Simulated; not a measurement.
Structure relaxation of Rb3Bi

The calculation used DFT PBE, scalar-relativistic, plane waves, PAW. Cutoff 420 eV, Γ-centred k mesh, Gaussian smearing, no spin polarisation in the final step.

Rb3Bi was placed on the Cu3Au (L1_2) structure type (Pm-3m, No. 221), with Bi in place of Au, Rb in place of Cu, at a guessed volume.

```yaml
crystal:
  lattice:
    - [5.91239, 0.00000, 0.00000]
    - [0.00000, 5.91239, 0.00000]
    - [0.00000, 0.00000, 5.91239]
  atoms:
    - { symbol: Rb, position: [0.00000, 0.50000, 0.50000] }
    - { symbol: Rb, position: [0.50000, 0.00000, 0.50000] }
    - { symbol: Rb, position: [0.50000, 0.50000, 0.00000] }
    - { symbol: Bi, position: [0.00000, 0.00000, 0.00000] }
```

Cell and atoms relax at zero pressure; the relaxation can't lower the symmetry of the start.

Energies over the elements count from the elements' standard structures at the same level, with no empirical corrections.

Describe the relaxed structure.

It keeps Pm-3m (No. 221). The result has the Cu3Au (L1_2) structure. Conventional cell: a = 5.862 Å. Around Rb lie 4 Bi at 4.14 Å and 8 Rb at 4.14 Å; around Bi lie 12 Rb at 4.14 Å.

```cif
data_structure
_symmetry_space_group_name_H-M 'Pm-3m'
_symmetry_Int_Tables_number 221
_cell_length_a 5.8616
_cell_length_b 5.8616
_cell_length_c 5.8616
_cell_angle_alpha 90.000
_cell_angle_beta 90.000
_cell_angle_gamma 90.000
_cell_volume 201.39
loop_
_atom_site_label
_atom_site_type_symbol
_atom_site_symmetry_multiplicity
_atom_site_Wyckoff_symbol
_atom_site_fract_x
_atom_site_fract_y
_atom_site_fract_z
_atom_site_occupancy
Rb1 Rb 3 c 0.00000 0.50000 0.50000 1
Bi1 Bi 1 a 0.00000 0.00000 0.00000 1
```

What are its volume, energy, density and gap?

The volume per atom is 50.35 Å³. The density is 3.84 g/cm³, the energy over the elements is -0.19 eV/atom and the gap on the 8×8×8 mesh is 0 eV (a metal).

The final run used a 8×8×8 mesh on its 4-atom cell and 0.10 eV smearing. For metals, differences of a few meV/atom aren't resolved. Spin–orbit coupling is left out. A structure relaxed within its symmetry needn't be a true minimum. The steps took about 40 core-seconds in all.

Cost: 2 runs of about 0.6 core-minutes in all, on AMD EPYC 7B13 (Zen 3) (shared hosts).